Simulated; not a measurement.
The calculation used DFT PBE, scalar-relativistic, plane waves, PAW. Settings: cutoff 420 eV, Γ-centred meshes spaced at most about 0.3 Å⁻¹, and about 0.25 Å⁻¹ or finer for metals (2π included), Gaussian smearing. Spin is collinear.

Temperature and zero-point effects are left out.

Compare these two cells of VTe4Mo, each relaxed at this level.

A. (parallel moments up to 0.8 μB)

```
V Te Mo
1.0
     3.55778    0.00000    0.00000
    -1.77889    3.08113    0.00000
     0.00000    0.00000   15.29681
V Te Mo
1 4 1
Direct
  0.00000 0.00000 0.00000
  0.66667 0.33333 0.37996
  0.66667 0.33333 0.88569
  0.33333 0.66667 0.11431
  0.33333 0.66667 0.62004
  0.00000 0.00000 0.50000
```

B. (parallel moments up to 1.0 μB)

```
V Te Mo
1.0
     3.57751    0.00000    0.00000
    -1.78876    3.09821    0.00000
     0.00000    0.00000   17.13916
V Te Mo
1 4 1
Direct
  0.00000 0.00000 0.00000
  0.33333 0.66667 0.39495
  0.33333 0.66667 0.89737
  0.33333 0.66667 0.10263
  0.33333 0.66667 0.60505
  0.00000 0.00000 0.50000
```

Task: Which is lower in energy, and by how much?

Result: B is lower, by 85 meV/atom. A has space group P-3m1 (No. 164), 27.9 Å³/atom and no gap on its mesh; B has space group P-6m2 (No. 187), 31.7 Å³/atom and a gap of 0.07 eV. In A, V has 6 Te at 2.70 Å; around Te on its first site lie 3 Mo at 2.76 Å; around Mo lie 6 Te at 2.76 Å; 1 more site not described. In B, V has 6 Te at 2.71 Å; around Te on its first site lie 3 Mo at 2.74 Å; Mo has 6 Te at 2.74 Å; 1 more site not described. Both come from invented guesses.

No dispersion correction is applied, so the spacing and binding between layers, chains or molecules are poorly described (P-3m1, P-6m2), and this can change margins and order among such cells. These runs have no spin–orbit coupling, which can matter for Te. Another magnetic order may lie lower. Cells relaxed within their symmetry can be saddle points.
